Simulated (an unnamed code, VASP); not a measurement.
# HC4 (C(111) slab, H on both faces) in two plane-wave programs, part 2 of 2

Wanted: the spread between two codes on one cell, functional and k mesh. Of the first pair: The structure shown is the start of the unnamed-code relaxation below; VASP solves that cell, so the two are compared at the walk's first step.

VASP 6.6.1 and the unnamed code.

So far: Set-up; the unnamed code: relaxation, PBEsol; VASP: single point, PBEsol, start cell, pair 1.

## Step 4: Comparison

Known differences besides the potentials themselves: fixed occupations in the unnamed code, narrow Gaussian smearing in VASP; the unnamed code makes its cores anew for this functional, VASP keeps those of its PBE data sets; the unnamed code takes its cutoff from its data sets, VASP runs at 520 eV. Total energies have different zeros and are not compared.

Forces on 10 of the 160 atoms, those with the largest forces and the largest differences (eV/Å; atoms numbered as in POSCAR):

| atom | unnamed code x, y, z | VASP x, y, z |
| --- | --- | --- |
| C7 | 0.474, -0.311, -3.707 | 0.477, -0.299, -3.712 |
| C25 | 3.185, 0.010, -0.907 | 3.205, 0.008, -0.902 |
| C26 | -0.893, 0.640, 2.890 | -0.907, 0.647, 2.884 |
| C50 | -0.850, 0.284, 3.517 | -0.852, 0.286, 3.508 |
| C87 | 1.386, 0.450, -6.138 | 1.389, 0.452, -6.124 |
| C105 | 2.898, -1.448, 0.560 | 2.908, -1.448, 0.578 |
| H139 | 0.003, 0.056, -0.129 | 0.002, 0.054, -0.168 |
| H150 | 0.082, 0.011, 3.868 | 0.083, 0.013, 3.899 |
| H153 | -0.022, 0.031, -0.449 | -0.022, 0.030, -0.487 |
| H158 | -0.246, -0.083, 0.893 | -0.244, -0.083, 0.932 |

The forces differ by 12 meV/Å r.m.s., which is 1.2 % of the r.m.s. force of 1.038 eV/Å (both taken over all components). Where the cell holds vacuum, a pressure given here is an average over it and none of the material.

## Step 5: unnamed code: relaxation, PBEsol

This run makes the geometry at which the two programs are then compared.

The structure compared here is the end of the unnamed-code relaxation.

This is the run of step 2 again, met here at its other cell.

## Step 6: VASP: single point, PBEsol, relaxed atoms in a fixed cell, pair 2

The same cell, functional and mesh now go to VASP, with its own data sets.

INCAR

```
SYSTEM = HC4
PREC = Accurate
ENCUT = 520
EDIFF = 1E-06
NELM = 120
ISMEAR = 0
SIGMA = 0.01
LREAL = Auto
ALGO = Normal
GGA = PS
NBANDS = 384
LORBIT = 11
LWAVE = .FALSE.
LCHARG = .FALSE.
ISIF = 2
LASPH = .TRUE.
GGA_COMPAT = .FALSE.
EFERMI = MIDGAP
```

POSCAR

```
HC4
1.0
   10.0890000000      0.0000000000      0.0000000000
   -5.0445000000      8.7373300000      0.0000000000
    0.0000000000      0.0000000000     20.8730770000
C H
128 32
Direct
    0.3335800000      0.9167400000      0.3647600000
    0.2501600000      0.0000200000      0.3417000000
    0.1669500000      0.8334000000      0.4631600000
    0.3336400000      0.9167500000      0.4387800000
    0.2502900000      0.0001100000      0.5611700000
    0.1669500000      0.8334000000      0.5368500000
    0.3335900000      0.9167500000      0.6582900000
    0.2502900000      0.0000900000      0.6352000000
    0.3335600000      0.6667300000      0.3647500000
    0.2502500000      0.7501100000      0.3416900000
    0.1669800000      0.5834400000      0.4631600000
    0.3336900000      0.6668000000      0.4387900000
    0.2502900000      0.7500800000      0.5612000000
    0.1669700000      0.5834300000      0.5368300000
    0.3336300000      0.6667800000      0.6582800000
    0.2502700000      0.7500700000      0.6352400000
    0.5836100000      0.9167400000      0.3647600000
    0.5002200000      0.0000600000      0.3416900000
    0.4169700000      0.8334300000      0.4631400000
    0.5836500000      0.9168200000      0.4388000000
    0.5002600000      0.0001200000      0.5612000000
    0.4169500000      0.8334700000      0.5368600000
    0.5836000000      0.9167700000      0.6582900000
    0.5002700000      0.0001200000      0.6352600000
    0.3335700000      0.4167700000      0.3647400000
    0.2502600000      0.5001000000      0.3416800000
    0.1669200000      0.3334200000      0.4631400000
    0.3336000000      0.4167400000      0.4387800000
    0.2502600000      0.5000600000      0.5611800000
    0.1669300000      0.3334400000      0.5368500000
[... 124 atom lines left out ...]
    0.7502600000      0.2503300000      0.2883100000
    0.8335100000      0.1669300000      0.7116900000
    0.0002600000      0.5000800000      0.2882800000
    0.0837200000      0.4168100000      0.7116700000
    0.0004100000      0.2503800000      0.2883200000
    0.0836600000      0.1668200000      0.7116500000
```

KPOINTS

```
Automatic mesh
0
Gamma
1 1 1
0 0 0
```

The projector-augmented-wave data sets are C and H (PBE family, release 64).

The run is started by

```sh
export OMP_NUM_THREADS=3
mpirun -np 1 vasp_gam
```

Output:

```text
[banner, memory and clock lines left out]
running    1 mpi-ranks, on    1 nodes
[...]
Offloading initialized ...    1 GPUs detected
[...]
[... a notice as in an earlier step ...]

 LDA part: xc-table for (Slater+PW92), standard interpolation
 POSCAR, INCAR and KPOINTS ok, starting setup
[...]
entering main loop
       N       E                     dE             d eps       ncg     rms          rms(c)
DAV:   1     0.515533954117E+04    0.51553E+04   -0.28950E+05   784   0.134E+03
DAV:   2    -0.779096223824E+03   -0.59344E+04   -0.56086E+04  1096   0.332E+02
DAV:   3    -0.138624585689E+04   -0.60715E+03   -0.60079E+03   976   0.110E+02
DAV:   4    -0.140628840518E+04   -0.20043E+02   -0.19971E+02  1016   0.217E+01
[...]
DAV:  21    -0.134197674052E+04   -0.42460E-04   -0.19275E-06   664   0.136E-03    0.690E-04
DAV:  22    -0.134197674814E+04   -0.76190E-05   -0.30066E-07   640   0.686E-04    0.284E-04
DAV:  23    -0.134197674894E+04   -0.80225E-06   -0.58077E-08   680   0.329E-04
   1 F= -.13419767E+04 E0= -.13419767E+04  d E =0.000000E+00
```

From OUTCAR (step 6):

```text
  FREE ENERGIE OF THE ION-ELECTRON SYSTEM (eV)
  ---------------------------------------------------
  free  energy   TOTEN  =     -1341.9767489420 eV

  energy  without entropy=    -1341.9767489420  energy(sigma->0) =    -1341.97674894
```

## Step 7: Comparison

The two programs side by side:

| quantity | unnamed code | VASP | difference |
| --- | --- | --- | --- |
| gap on the k mesh (eV) | 2.907 | 2.912 | -0.004 |

The largest component of a force difference here is 48 meV/Å. A gap on the mesh is an upper bound, since the band edges may lie between its points. Where the cell holds vacuum, a pressure given here is an average over it and none of the material.

## Step 8: Outcome

| Item | Value |
| --- | --- |
| r.m.s. force difference (single point, PBEsol, start cell, pair 1) | 1.2 % of the r.m.s. force |
| difference in gap on the k mesh (single point, PBEsol, relaxed atoms in a fixed cell, pair 2) | -0.0041 eV |
| r.m.s. force difference (single point, PBEsol, relaxed atoms in a fixed cell, pair 2) | 11 meV/Å |

In words: The r.m.s. force difference is 11 meV/Å (single point, PBEsol, relaxed atoms in a fixed cell, pair 2), within the 12 meV/Å picked in this series as the mark of a large difference. How closely two codes agree says nothing of how well the functional describes the real material.

[Lines on the potential files, build, host, timing and source positions are cut from VASP's logs without a mark.]

[Logs are printed without paths, hosts, clocks, repeated set-up lines and the standing remarks that a program may print on its own settings, such as how far it seeks lower states.]

[Hosts, paths, dates, database ids (printed as entryN), source tags and the programs' standing remarks are cut or masked in the printed files.]

[VASP runs that did not converge can be left out without a line of their own.]
